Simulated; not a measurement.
All numbers below come from an electronic-structure code, DFT PBE, scalar-relativistic, plane waves, PAW. Settings: cutoff 420 eV, Γ-centred meshes spaced at most about 0.3 Å⁻¹, and about 0.25 Å⁻¹ or finer for metals (2π included), Gaussian smearing. No spin polarisation.

Temperature and zero-point effects are left out.

Two forms of Zn₂Cl were relaxed alike.

A.

```
CELL_PARAMETERS angstrom
-2.05248 2.05248 9.31210
2.05248 -2.05248 9.31210
2.05248 2.05248 -9.31210
ATOMIC_POSITIONS crystal
Zn 0.34012 0.34012 0.00000
Zn 0.09012 0.59012 0.50000
Zn 0.40988 0.90988 0.50000
Zn 0.65988 0.65988 0.00000
Cl 0.00000 0.00000 0.00000
Cl 0.75000 0.25000 0.50000
```

B.

```
CELL_PARAMETERS angstrom
5.26962 0.00000 0.00000
0.00000 6.45996 0.00000
0.00000 0.00000 3.70465
ATOMIC_POSITIONS crystal
Zn 0.67268 0.00000 0.00000
Zn 0.50000 0.36148 0.25000
Zn 0.32732 0.00000 0.50000
Zn 0.50000 0.63852 0.75000
Cl 0.00000 0.22744 0.75000
Cl 0.00000 0.77256 0.25000
```

Question: Which would you expect to be lower, and how large is the difference?

Answer: B is lower, by 52 meV/atom. A has space group I4_1/amd (No. 141), 26.2 Å³/atom and no gap on its mesh; B has space group P222_1 (No. 17), 21.0 Å³/atom and no gap. Counting Cl atoms around Zn (those within 1.25 times the shortest such distance or 1.15 times the sum of covalent radii; a plus sign parts nearer from farther groups; the shortest distance is added where it is long for a bond; a slash parts the counts of unlike sites), A has Zn 2 from 2.7 Å and B has Zn 2/4+2 from 3.3 Å. The denser one is the lower, and pressure would at first widen the difference. In A, around Zn lie 2 Zn at 2.43 Å and 2 Cl at 2.65 Å; Cl is surrounded by 4 Zn at 2.65 Å. In B, Zn on its first site has 2 Cl at 2.45 Å and 4 Zn at 2.60–2.67 Å; around Zn on its second site lie 4 Zn at 2.58–2.67 Å; around Cl lie 2 Zn at 2.45 Å. Origin: A, invented; B, invented, then shaken at random and relaxed again.

Cells relaxed within their symmetry can be saddle points.
